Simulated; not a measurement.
# As in Cu(111), 2x2: scattering by a point defect

Wanted: the reflection from a plane of defects, As in Cu(111), 2x2, and the resistivity it implies.

Calculated with an electronic-structure code; plane-wave DFT, PBE, PAW files; ballistic transport by layer matching (Landauer), zero bias; PAW set soft_1, in the first sound run; inputs show where later runs differ.

### Step 1. Set-up

The cell holds 44 atoms: 43 Cu and 1 As. Cell: a = 5.112 Å, b = 5.112 Å, c = 23.005 Å, α = 86.8°, β = 93.2°, γ = 120.0°. It derives from Cu. Regions: lead, 24 atoms (24 Cu); scattering region, 20 atoms (19 Cu and 1 As). The structure is stacked along c, and the current runs across the ab planes.

### Step 2. Transmission at ideal sites

The defect sits in one plane of the supercell, all atoms on ideal sites; the layers about the cell's end are the lead. The mesh across the current, 12×12, is finer than the density's, because channels open and close sharply across the zone. Energies from -0.1 to 0.1 eV in steps of 0.05 eV are too few for the program's thermal sum, so it prints no conductance; for a metal the transmission near the Fermi level serves, at a fraction of the cost.

input.yaml reads:

```yaml
crystal:
  lattice:
    - [5.1123254594, 0.0, 0.0]
    - [-2.5561627297, 4.4274037203, 0.0]
    - [-1.2780813649, 0.73790062, 22.9580794202]
  atoms:
    - { symbol: Cu, position: [0.0075757576, 0.9924242424, 0.0454545455] }
    - { symbol: Cu, position: [0.0075757576, 0.4924242424, 0.0454545455] }
    - { symbol: Cu, position: [0.5075757576, 0.9924242424, 0.0454545455] }
    - { symbol: Cu, position: [0.5075757576, 0.4924242424, 0.0454545455] }
    - { symbol: Cu, position: [0.1893939394, 0.3106060606, 0.1363636364] }
    - { symbol: Cu, position: [0.1893939394, 0.8106060606, 0.1363636364] }
    - { symbol: Cu, position: [0.6893939394, 0.3106060606, 0.1363636364] }
    - { symbol: Cu, position: [0.6893939394, 0.8106060606, 0.1363636364] }
    - { symbol: Cu, position: [0.3712121212, 0.1287878788, 0.2272727273] }
    - { symbol: Cu, position: [0.3712121212, 0.6287878788, 0.2272727273] }
    - { symbol: Cu, position: [0.8712121212, 0.1287878788, 0.2272727273] }
    - { symbol: Cu, position: [0.8712121212, 0.6287878788, 0.2272727273] }
    - { symbol: Cu, position: [0.053030303, 0.946969697, 0.3181818182] }
    - { symbol: Cu, position: [0.053030303, 0.446969697, 0.3181818182] }
    - { symbol: Cu, position: [0.553030303, 0.946969697, 0.3181818182] }
    - { symbol: Cu, position: [0.553030303, 0.446969697, 0.3181818182] }
    - { symbol: Cu, position: [0.2348484848, 0.2651515152, 0.4090909091] }
    - { symbol: Cu, position: [0.2348484848, 0.7651515152, 0.4090909091] }
    - { symbol: Cu, position: [0.7348484848, 0.2651515152, 0.4090909091] }
    - { symbol: Cu, position: [0.7348484848, 0.7651515152, 0.4090909091] }
    - { symbol: As, position: [0.4166666667, 0.0833333333, 0.5] }
    - { symbol: Cu, position: [0.4166666667, 0.5833333333, 0.5] }
    - { symbol: Cu, position: [0.9166666667, 0.0833333333, 0.5] }
    - { symbol: Cu, position: [0.9166666667, 0.5833333333, 0.5] }
    - { symbol: Cu, position: [0.0984848485, 0.9015151515, 0.5909090909] }
    - { symbol: Cu, position: [0.0984848485, 0.4015151515, 0.5909090909] }
    - { symbol: Cu, position: [0.5984848485, 0.9015151515, 0.5909090909] }
    - { symbol: Cu, position: [0.5984848485, 0.4015151515, 0.5909090909] }
    - { symbol: Cu, position: [0.2803030303, 0.2196969697, 0.6818181818] }
    - { symbol: Cu, position: [0.2803030303, 0.7196969697, 0.6818181818] }
    - { symbol: Cu, position: [0.7803030303, 0.2196969697, 0.6818181818] }
    - { symbol: Cu, position: [0.7803030303, 0.7196969697, 0.6818181818] }
    - { symbol: Cu, position: [0.4621212121, 0.0378787879, 0.7727272727] }
    - { symbol: Cu, position: [0.4621212121, 0.5378787879, 0.7727272727] }
    - { symbol: Cu, position: [0.9621212121, 0.0378787879, 0.7727272727] }
    - { symbol: Cu, position: [0.9621212121, 0.5378787879, 0.7727272727] }
    - { symbol: Cu, position: [0.1439393939, 0.8560606061, 0.8636363636] }
    - { symbol: Cu, position: [0.1439393939, 0.3560606061, 0.8636363636] }
    - { symbol: Cu, position: [0.6439393939, 0.8560606061, 0.8636363636] }
    - { symbol: Cu, position: [0.6439393939, 0.3560606061, 0.8636363636] }
    - { symbol: Cu, position: [0.3257575758, 0.1742424242, 0.9545454545] }
    - { symbol: Cu, position: [0.3257575758, 0.6742424242, 0.9545454545] }
    - { symbol: Cu, position: [0.8257575758, 0.1742424242, 0.9545454545] }
    - { symbol: Cu, position: [0.8257575758, 0.6742424242, 0.9545454545] }
kpoints:
  mp_grid: { grid: [5, 5, 1] }
hamiltonian:
  xc: pbe
  pseudopotentials: { kind: paw, paw: { folder: soft_1 } }
scf:
  occupations: { method: fermi_dirac, width: 0.1 }
output:
  transmission: { leads: [[0, 4]], kmesh: [12, 12], e_range: [-0.1, 0.1], de: 0.05 }
  write_potential: true
  write_density: true
  volumetric_format: npy
  elf: true
```

On the command line:

```
$ dft run input.yaml --threads 4 --pin off --max-ram 15360MiB --backend cpu --events-out ev --progress --plain --runs-dir out
```

Numbers of over 12 decimals in the logs are rounded to 6 here.

Output:

```text
Engine: dft, aarch64-unknown-linux-gnu
Pseudopotentials: kind: paw
Pseudopotential: Cu, paw, valence charge 19, recommended cutoff 420 eV (normal), soft_1/Cu.paw
Pseudopotential: As, paw, valence charge 15, recommended cutoff 420 eV (normal), soft_1/As.paw
Functional definition: PBE
  parameter kappa = 0.804
  parameter beta = 0.066725
  exchange = pbe_x(kappa = kappa, mu = beta*pi^2/3)
  correlation = pbe_c(beta = beta)
Crystal: 44 atoms, lattice volume = 519.641 Å³
Basis set: ecut = 420 eV, 10219 PW (Γ)
Bands: 500, of which v1, the nominal top of the filled ones, is band 416 counted from 1 (415 counted from 0)
Symmetry: 4 space group operations
Space group: C2/m (ITA 12), of the structure as read, at distance tolerance 8.0e-5 Å
k-points: 9 of 25
Non-local potential: Cu, projectors of the file, l = 0: 3, l = 1: 2, l = 2: 3, l = 3: 1
Non-local potential: As, projectors of the file, l = 0: 2, l = 1: 2, l = 2: 3, l = 3: 1
PAW form: soft (Blöchl's): semilocal exchange-correlation on the pseudo side does not see the compensation charge
PAW one-centre angular grid: Cu, 590 points (default); XC on 64 Gauss nodes
PAW one-centre angular grid: As, 590 points (default); XC on 64 Gauss nodes
Initial density: superposition of atomic densities (chi_scale 0.1, normalization cell, long waves 21 % of neutral atoms (reshape's long-wave potential 1.21 eV rms, cloud 2.51 Å wide))
Initial wavefunctions: pseudopotential atomic-orbital guess
Functional: x = pbe(κ = 0.804, μ = 0.219515), c = pbe(β = 0.066725)
SCF iter   1: F=—  HF=-289788.852998 eV  |F-HF|=—  |Δ(HF+E_count)|=         —  Δρ=3.26e-1  dr2=1.74e3  ethr=3.10e-3  ⟨swp⟩=4.7  Hψ=13324  notcnv=0  defer=31
preconditioner: auto → Kerker (q_TF=auto, 2.951 Å⁻¹)  [metal: Δε(μ)=0.004 eV  Ē_g=9.909 eV  σ=0.100 eV  W_gap=0.01  n_scr=240 (ndim 8)  ℏωp=36.0 eV  f_vac=0.000  D(μ)=35.09/eV (n_scr^D=364)]
SCF iter   2: F=—  HF=-289753.227452 eV  |F-HF|=—  |Δ(HF+E_count)|=    3.56e1  Δρ=1.32e-1  dr2=6.97e2  ethr=3.10e-3  ⟨swp⟩=2.0  Hψ=8460  notcnv=0  defer=524
SCF iter   3: F=—  HF=-289744.774166 eV  |F-HF|=—  |Δ(HF+E_count)|=    8.45e0  Δρ=6.99e-2  dr2=2.22e2  ethr=3.10e-3  ⟨swp⟩=2.0  Hψ=7190  notcnv=0  defer=539
SCF iter   4: F=—  HF=-289740.459619 eV  |F-HF|=—  |Δ(HF+E_count)|=    4.31e0  Δρ=3.75e-2  dr2=1.38e2  ethr=3.10e-3  ⟨swp⟩=2.6  Hψ=6542  notcnv=0  defer=549
SCF iter   5: F=—  HF=-289740.766891 eV  |F-HF|=—  |Δ(HF+E_count)|=   3.07e-1  Δρ=3.94e-2  dr2=1.13e2  ethr=3.10e-3  ⟨swp⟩=2.0  Hψ=5149  notcnv=0  defer=550
SCF iter   6: F=—  HF=-289739.816328 eV  |F-HF|=—  |Δ(HF+E_count)|=   9.51e-1  Δρ=3.31e-2  dr2=6.38e1  ethr=3.10e-3  ⟨swp⟩=2.2  Hψ=4018  notcnv=0  defer=550
SCF iter   7: F=—  HF=-289739.148090 eV  |F-HF|=—  |Δ(HF+E_count)|=   6.68e-1  Δρ=3.28e-2  dr2=3.42e1  ethr=3.10e-3  ⟨swp⟩=1.4  Hψ=5180  notcnv=0  defer=562
SCF iter   8: F=—  HF=-289738.911934 eV  |F-HF|=—  |Δ(HF+E_count)|=   2.36e-1  Δρ=2.13e-2  dr2=1.02e1  ethr=3.10e-3  ⟨swp⟩=2.2  Hψ=4009  notcnv=0  defer=562
SCF iter   9: F=—  HF=-289738.688065 eV  |F-HF|=—  |Δ(HF+E_count)|=   2.24e-1  Δρ=9.86e-3  dr2=2.31e0  ethr=1.23e-3  ⟨swp⟩=1.6  Hψ=5063  notcnv=0  defer=550
SCF iter  10: F=—  HF=-289738.600550 eV  |F-HF|=—  |Δ(HF+E_count)|=   8.75e-2  Δρ=2.15e-3  dr2=2.20e-1  ethr=2.78e-4  ⟨swp⟩=2.0  Hψ=4174  notcnv=0  defer=549
SCF iter  11: F=—  HF=-289738.597924 eV  |F-HF|=—  |Δ(HF+E_count)|=   2.63e-3  Δρ=1.18e-3  dr2=1.95e-2  ethr=2.64e-5  ⟨swp⟩=1.9  Hψ=5829  notcnv=0  defer=549
SCF iter  12: F=—  HF=-289738.596286 eV  |F-HF|=—  |Δ(HF+E_count)|=   1.64e-3  Δρ=6.96e-4  dr2=7.72e-3  ethr=2.34e-6  ⟨swp⟩=2.0  Hψ=6024  notcnv=0  defer=549
SCF iter  13: F=—  HF=-289738.596807 eV  |F-HF|=—  |Δ(HF+E_count)|=   5.21e-4  Δρ=1.03e-3  dr2=6.73e-3  ethr=9.28e-7  ⟨swp⟩=2.0  Hψ=7682  notcnv=0  defer=549
SCF iter  14: F=—  HF=-289738.595962 eV  |F-HF|=—  |Δ(HF+E_count)|=   8.45e-4  Δρ=1.25e-4  dr2=1.13e-4  ethr=8.09e-7  ⟨swp⟩=2.0  Hψ=7679  notcnv=0  defer=549
SCF iter  15: F=—  HF=-289738.595953 eV  |F-HF|=—  |Δ(HF+E_count)|=   8.51e-6  Δρ=6.53e-5  dr2=1.46e-4  ethr=1.36e-8  ⟨swp⟩=2.0  Hψ=6668  notcnv=0  defer=549
SCF iter  16: F=—  HF=-289738.595967 eV  |F-HF|=—  |Δ(HF+E_count)|=   1.32e-5  Δρ=4.95e-5  dr2=3.51e-5  ethr=1.36e-8  ⟨swp⟩=2.0  Hψ=5742  notcnv=0  defer=549
SCF iter  17: F=—  HF=-289738.595846 eV  |F-HF|=—  |Δ(HF+E_count)|=   1.20e-4  Δρ=1.46e-5  dr2=4.38e-6  ethr=4.22e-9  ⟨swp⟩=1.8  Hψ=4995  notcnv=0  defer=549
SCF iter  18: F=—  HF=-289738.595846 eV  |F-HF|=—  |Δ(HF+E_count)|=   2.77e-7  Δρ=9.01e-6  dr2=9.92e-7  ethr=5.27e-10  ⟨swp⟩=1.6  Hψ=3951  notcnv=0  defer=549
SCF iter  19: F=—  HF=-289738.595846 eV  |F-HF|=—  |Δ(HF+E_count)|=   9.12e-8  Δρ=6.75e-6  dr2=2.97e-7  ethr=1.19e-10  ⟨swp⟩=2.0  Hψ=6095  notcnv=0  defer=549
SCF iter  20: F=-289738.595846 eV  HF=-289738.595846 eV  |F-HF|=9.18e-8  |Δ(HF+E_count)|=   4.72e-8  Δρ=3.03e-6  dr2=8.51e-8  ethr=1.20e-11  ⟨swp⟩=8.2  Hψ=16239  notcnv=0
SCF 1 converged in 20 iterations: F = -289738.595846 eV  dr2 = 8.51e-8
  greatest PAW one-centre occupation: 1.000 electrons in one spin orbital (limit 2), on the Cu atom at site 22 (counted from 0), in its partial waves of l = 0
transmission: 151 of 1505 steps passed
transmission: 303 of 1505 steps passed
[...]
transmission: 1505 of 1505 steps passed
SCF converged after 20 iterations
Free energy (F): -289738.595846 eV
Harris-Foulkes:  -289738.595846 eV  (|F-HF|=9.18e-8)
Internal energy: -289738.073777 eV  (E = F + TS)
E sigma→0 (E₀):  -289738.334811 eV
Entropy (-TS):   -0.522069 eV (-11.865 meV/atom)
Fermi energy:    16.501885 eV
--- Per-component energies (eV) ---
  E_band       = -15855.351342
  E_kinetic    = 11358.391882
  E_local      = -195291.187076  (includes V_loc(G=0)·N_el)
  E_nonlocal   = 37868.904561
  E_hartree    = 83049.963513
  E_xc         = -3041.459927
  E_vxc        = -3910.611949  (∫ρ·V_xc dr)
  E_paw        = -80052.576868  (= ΣΔE_a)
  E_vpaw       = -31980.767216  (= ΣTr[D̂ρ^β])
  E_aug_tail   = 0.044156  (compensation charges beyond the density's cutoff)
  E_ewald      = -143630.154018
  E_smearing   = -0.522069  (= −TS)
  E_closure    = -0.000000  (closes the sum)
  Σ components = -289738.595846   (vs F -289738.595846, Δ=0.00e0)
--- Band table (eV; the first three rows and the last of 9) ---
  k-point 0: bands = [... 412 lower, 16.3835, 16.6412, 16.6575, 16.8673, 16.8869, 16.9076, 17.0717, 17.1254, ... 80 higher]
  k-point 1: bands = [... 412 lower, 16.1355, 16.2128, 16.2303, 16.3275, 16.3637, 16.5160, 16.6337, 16.7610, ... 80 higher]
  k-point 2: bands = [... 412 lower, 16.2493, 16.3196, 16.3379, 16.4505, 16.5554, 16.6784, 16.7587, 16.8457, ... 80 higher]
  k-point 8: bands = [... 412 lower, 16.2236, 16.2849, 16.2915, 16.4448, 16.4859, 16.5529, 16.6088, 17.0032, ... 80 higher]
--- Transmission ---
  basis      : 199 plane waves across, 35 finite elements along
  points     : 43, standing for a mesh of 12 x 12
  energies   : 5 from -0.100000 to 0.100000 eV about the Fermi level, 0.050000 eV apart; the leads are filled to 0.000000 eV, and channels, transmission and decay are at 0.000000 eV
  crystal 0  : Cu4, at the sites [0, 4], period 2.0871 Å, over 20.87 Å; its Hamiltonian steps by up to 6.1 meV
    offset         : up to 0.0000 Å between an atom of the period and one for which it stands
    channels       : 3.145833e0 a spin
    conductance    : none, the energies end too early or step too widely for 300 K: set another output.transmission.e_range or a lower de, or, where they end at an eighth of basis.ecutwfc, a higher one
  junction   : crystal 0 to crystal 0, 0.70 to 21.57 Å
    transmission   : 2.600706e0 a spin
    conductance    : none, the energies end too early or step too widely for 300 K: set another output.transmission.e_range or a lower de, or, where they end at an eighth of basis.ecutwfc, a higher one
```

Wall time 10 min (4 threads of Arm Neoverse N1, shared host); peak memory 5.1 GiB; 38 min of CPU time.

This step gave:

```
free energy                                    : -289738.5958 eV
energy at zero smearing                        : -289738.3348 eV
Fermi energy                                   : 16.50 eV
cell area                                      : 22.63 Å²
transmission per spin nearest the Fermi level  : 2.601
open channels per spin nearest the Fermi level : 3.146
step of the lead's potential                   : 6.1 meV
```

Per spin. The transmission, zone mean by energy, zero at the Fermi level:

| energy (eV) | transmission, zone mean |
| --- | --- |
| -0.1000 | 2.56 |
| -0.0500 | 2.59 |
| 0.0000 | 2.60 |
| 0.0500 | 2.60 |
| 0.1000 | 2.57 |

Per spin. The open channels, zone mean, lead stays at 3.15 for energy from -0.1 to 0.1 eV.

Transmission over k1 and k2. At 0.0000 eV from the Fermi level.

Ten even steps from '_' (0.74) to '@' (3.63):
```
##@@********@@##**####**
****@@**##**@@****######
******##====##******####
****##==::--::==##******
##****==--::::--==****##
@@@@@@##::::__::::##@@@@
####****==--::::--==****
********##==::--::==##**
**####******##====##****
**######****@@**##**@@**
##**####**##@@********@@
@@##******##@@##******##
```
Columns: k1 (b1) from -0.5 to 0.417; rows upwards: k2 (b2) from -0.5 to 0.417.

Open channels over k1 and k2. At 0.0000 eV from the Fermi level.

Values, 12 rows by 12 columns:
```
3.00 4.00 3.00 3.00 3.00 3.00 4.00 3.00 3.00 3.00 3.00 3.00
3.00 3.00 4.00 3.00 3.00 3.00 4.00 3.00 3.00 3.00 3.00 3.00
3.00 3.00 3.00 4.00 3.00 3.00 4.00 3.00 3.00 3.00 3.00 3.00
3.00 3.00 3.00 3.00 3.00 3.00 3.00 3.00 3.00 3.00 3.00 3.00
3.00 3.00 3.00 3.00 3.00 3.00 3.00 3.00 3.00 3.00 3.00 3.00
4.00 4.00 4.00 4.00 3.00 3.00 3.00 3.00 3.00 4.00 4.00 4.00
3.00 3.00 3.00 3.00 3.00 3.00 3.00 3.00 3.00 3.00 3.00 3.00
3.00 3.00 3.00 3.00 3.00 3.00 3.00 3.00 3.00 3.00 3.00 3.00
3.00 3.00 3.00 3.00 3.00 3.00 4.00 3.00 3.00 4.00 3.00 3.00
3.00 3.00 3.00 3.00 3.00 3.00 4.00 3.00 3.00 3.00 4.00 3.00
3.00 3.00 3.00 3.00 3.00 3.00 4.00 3.00 3.00 3.00 3.00 4.00
4.00 3.00 3.00 3.00 3.00 3.00 4.00 3.00 3.00 3.00 3.00 3.00
```
Columns: k1 (b1) from -0.5 to 0.417; rows upwards: k2 (b2) from -0.5 to 0.417.

Electrostatic potential energy in the ca plane at fractional y = 0.083, with atoms of As and Cu within 0.2 Å of it. With pseudopotentials it is smooth inside the atoms' cores, unlike the true potential.

Ten even steps from '0' (-44 eV) to '9' (19 eV), each cell a mean:
```
99999962258999999999998400169999999999995001
99999830027999999999998400179999999988997435
99999830038999999999999632589988999756899888
99999964469986789988899987899877898634799999
99999998899963479986799998999867898645899878
99899999999853479987899877789988999878997424
99999998789976789998998778779999999999995000
99999962258999999999998799978999999999995001
99999830027999999999997799879999999988997435
99999830038999999999998777789988999756899888
99999964469986789988899877899877898634799999
99999998899963479986799999999867898645899878
99899999999853479987899977899988999878997424
99999998789976789999999621489999999999995000
```
Columns run along c (16.0 Å, from fractional 0.11 to 0.80 of the cell; values clipped at the 3rd and 97th percentile), rows up along a (5.1 Å). Atoms in or near the plane, at fractional coordinates: As at (0.50, 0.42), Cu at (0.50, 0.92), Cu at (0.77, 0.46), Cu at (0.77, 0.96).

Valence density in the ca plane at fractional y = 0.083, with atoms of As and Cu within 0.2 Å of it. It is the smooth field of the valence electrons, not physical close to the nuclei.

Values in e/Å³, 8 rows by 16 columns, each cell a mean:
```
 0  0  7  5  0  0  0  0  7 25  0  0  0  0  1 13
 0  0  9  6  0  0  0  0  1  3  0  0  0  1  0  1
 0  0  1  0  1  1  0  1  0  0  0  1  0  2  0  1
 0  0  0  0  1  1  0  0  1  2  0  0  0  0  1 14
 0  0  7  5  0  0  0  0  5 16  0  0  0  0  1 13
 0  0  9  6  0  0  0  0  1  2  0  0  0  1  0  1
 0  0  1  0  1  1  0  1  0  0  0  1  0  2  0  1
 0  0  0  0  1  1  0  0  1  3  0  0  0  0  1 14
```
Columns run along c (16.0 Å, from fractional 0.11 to 0.80 of the cell), rows up along a (5.1 Å). Atoms in or near the plane, at fractional coordinates: As at (0.50, 0.42), Cu at (0.50, 0.92), Cu at (0.77, 0.46), Cu at (0.77, 0.96).

ELF in the ca plane at fractional y = 0.083, with atoms of As and Cu within 0.2 Å of it. It is the smooth field of the valence electrons, not physical close to the nuclei.

Values, 8 rows by 16 columns, each cell a mean:
```
0.23 0.24 0.21 0.20 0.24 0.22 0.24 0.28 0.22 0.39 0.25 0.25 0.23 0.23 0.19 0.26
0.22 0.24 0.23 0.20 0.22 0.20 0.22 0.22 0.18 0.18 0.20 0.18 0.20 0.16 0.21 0.19
0.22 0.22 0.19 0.20 0.17 0.17 0.19 0.17 0.29 0.35 0.20 0.17 0.19 0.15 0.21 0.18
0.20 0.20 0.20 0.21 0.17 0.17 0.20 0.20 0.49 0.50 0.33 0.20 0.22 0.20 0.19 0.27
0.23 0.24 0.21 0.20 0.23 0.22 0.25 0.31 0.43 0.26 0.42 0.25 0.24 0.23 0.19 0.26
0.22 0.24 0.23 0.20 0.22 0.20 0.23 0.23 0.50 0.49 0.30 0.18 0.20 0.16 0.20 0.19
0.22 0.22 0.19 0.20 0.17 0.17 0.19 0.17 0.32 0.35 0.19 0.17 0.19 0.15 0.21 0.18
0.20 0.20 0.20 0.21 0.17 0.17 0.20 0.19 0.18 0.17 0.22 0.20 0.22 0.20 0.19 0.27
```
Columns run along c (16.0 Å, from fractional 0.11 to 0.80 of the cell), rows up along a (5.1 Å). Atoms in or near the plane, at fractional coordinates: As at (0.50, 0.42), Cu at (0.50, 0.92), Cu at (0.77, 0.46), Cu at (0.77, 0.96).

Over the solved energies the transmission per spin lies between 2.56 and 2.60, out of 3.15 channels of the lead on average (up to 3.15).

### Step 3. Resistance at ideal sites

This step: plane-wave DFT, PBE, PAW files; ballistic transport by layer matching (Landauer), zero bias; area resistance of the defect plane and resistivity an atomic per cent; PAW set soft_1.

This step gave:

* area resistance: 0.1970 fΩ m²
* T over the leads' mean channel count: 0.8250
* resistivity per at.% scaled from this dense plane, with the factor 3/4 for isotropic scattering: 2.831 µΩ cm

Averaged over the energies near the Fermi level, 82.5 % of the channels pass, which makes 0.197 fΩ m².

By hand, with T and the leads' channels N averaged over the energies near the Fermi level: RA = A (h/2e²)(1/T − 1/N) = 22.63×10⁻²⁰ m² × 12 906 Ω × (1/2.595 − 1/3.146) = 0.197 fΩ m². Per atomic per cent: RA × A / V_atom × 0.01 × 3/4 = 2.83 µΩ cm, with the host's V_atom = 11.81 Å³.

(Continued in part 2 of 3.)

[Logs are printed without paths, hosts, clocks, repeated set-up lines and the standing remarks that a program may print on its own settings, such as how far it seeks lower states.]

[Hosts, paths, dates, database ids (printed as entryN), source tags and the programs' standing remarks are cut or masked in the printed files.]
